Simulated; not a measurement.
Two free-standing sheets computed with an electronic-structure code: HfGe₂N₄ (MoSi2N4-type monolayer, relaxed with r2SCAN, a = 3.139 Å); Ti₂CO₂ (MXene monolayer, relaxed with r2SCAN, a = 3.019 Å). These are one-electron levels of isolated sheets against the vacuum level; interface dipoles and quasiparticle corrections are left out. Computed values alone, no measurements; non-magnetic cells, some hypothetical.

| level | HfGe₂N₄ valence top (eV) | HfGe₂N₄ conduction bottom (eV) | Ti₂CO₂ valence top (eV) | Ti₂CO₂ conduction bottom (eV) |
| --- | --- | --- | --- | --- |
| PBE | -6.23 | -4.86 | -5.68 | -5.35 |
| r2SCAN | -6.55 | -4.78 | -5.94 | -5.39 |
| HSE06 | -7.08 | -4.62 | -6.21 | -5.15 |
| PBE0 | -7.46 | -4.28 | -6.54 | -4.81 |

Work out the band offsets of the pair with HSE06.
Valence offset: -6.21 − (-7.08) = 0.87 eV, with Ti₂CO₂ on top. Conduction offset: |-4.62 − (-5.15)| = 0.53 eV, with Ti₂CO₂ lower.

Which type of alignment is that, and where do carriers collect?
Type I: both edges of Ti₂CO₂ lie inside the gap of HfGe₂N₄, so electrons and holes collect in Ti₂CO₂. All levels in the table give this type.

What is the lattice mismatch?
(3.019 − 3.139)/3.139 = -3.8 %, so a stack forms a moiré pattern or strains both layers.

Do the edges of HfGe₂N₄ straddle the water redox levels at pH 0, −4.44 and −5.67 eV?
The conduction bottom, -4.62 eV, lies 0.18 eV below H⁺/H₂, and the valence top, -7.08 eV, 1.41 eV below O₂/H₂O: no.

Spin-orbit coupling is left out, which matters wherever the heavy atoms make up the band edges.

The meshes of the hybrids are coarse, so their gaps aren't converged to the digits shown.

For some runs the program warns that the potential is rough where the density is thin, which bears on empty states near the vacuum.

Wall times with 5 to 7 atoms in the input: PBE band structure (2 runs), 4.5 to 10 s each; r2SCAN single point (2 runs), 8.1 to 16 s each; PBE relaxation (2 runs), 32 to 49 s each; r2SCAN relaxation (2 runs), 41 to 57 s each; HSE06 single point (2 runs), 1.7 to 2.7 min each; PBE0 single point (2 runs), 1.8 to 2.7 min each. They ran on 4 threads of Arm Neoverse V1 or Intel Xeon Platinum 8259CL (Skylake/Cascade Lake). This isn't a like-for-like benchmark. The hosts were shared with other jobs. The program was a development build.
